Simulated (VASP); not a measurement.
Write the native input for VASP 6.6.1 that does the following.

- Task: relaxation of the atoms
- Functional: PBE
- Potentials or basis: VASP PAW PBE potentials, release 64 (Fe, Al)
- Cutoff: 520 eV
- k mesh: 13 × 10 × 1
- Occupations: methfessel-paxton, width 0.1 eV
- Spin: no spin polarisation
- Dipole correction: yes
- Further INCAR settings: ALGO = Normal; EDIFF = 1e-06; IBRION = 2; EDIFFG = -0.01; NSW = 90

The structure of AlFe lies in POSCAR:

```
AlFe
1.0
    2.8682400000      0.0000000000      0.0000000000
    0.0000000000      4.0563038900      0.0000000000
    0.0000000000      0.0000000000     30.2252499000
Fe Al
9 9
Direct
    0.0000000000      0.0000000000      0.2315944500
    0.0000000000      0.5000000000      0.2986962500
    0.0000000000      0.0000000000      0.3657980600
    0.0000000000      0.5000000000      0.4328965200
    0.0000000000      0.0000000000      0.4999983300
    0.0000000000      0.5000000000      0.5671001400
    0.0000000000      0.0000000000      0.6342019400
    0.0000000000      0.5000000000      0.7013037500
    0.0000000000      0.0000000000      0.7684055500
    0.5000000000      0.5000000000      0.2315944500
    0.5000000000      0.0000000000      0.2986962500
    0.5000000000      0.5000000000      0.3657980600
    0.5000000000      0.0000000000      0.4328965200
    0.5000000000      0.5000000000      0.4999983300
    0.5000000000      0.0000000000      0.5671001400
    0.5000000000      0.5000000000      0.6342019400
    0.5000000000      0.0000000000      0.7013037500
    0.5000000000      0.5000000000      0.7684055500
```

The cell was built by a generator and needn't be a form met in nature.

One way to write it, as run:

INCAR

```
PREC = Accurate
ENCUT = 520
EDIFF = 1E-6
ISMEAR = 1
SIGMA = 0.1
LREAL = F
LASPH = T
NELM = 120
ALGO = Normal
ISIF = 2
LWAVE = F
LCHARG = F
LDIPOL = T
IDIPOL = 3
DIPOL = 0.5 0.5 0.500
GGA = PE
IBRION = 2
NSW = 90
EDIFFG = -0.01
KPAR = 4
```

KPOINTS

```
regular mesh
0
Gamma
  13 10 1
```

Potentials or basis: VASP PAW PBE potentials, release 64 (Fe, Al).

Launch:

```sh
$ cat potpaw_PBE.64/Fe/POTCAR potpaw_PBE.64/Al/POTCAR > POTCAR
$ mpirun -np 4 vasp_std > vasp.out
```

It gave:

| Item | Value |
| --- | --- |
| Energy gained by relaxing | 0.9 meV/atom |
| Ionic steps | 10 |
| Largest force after relaxing | 0.005 eV/Å |
| Band gap on the k mesh | none (metal or under the smearing width) |

Run time: 35 min on 4 MPI ranks on Intel(R) Xeon(R) 6975P-C (Granite Rapids), with other jobs on the host, peak memory 0.91 GiB a rank.
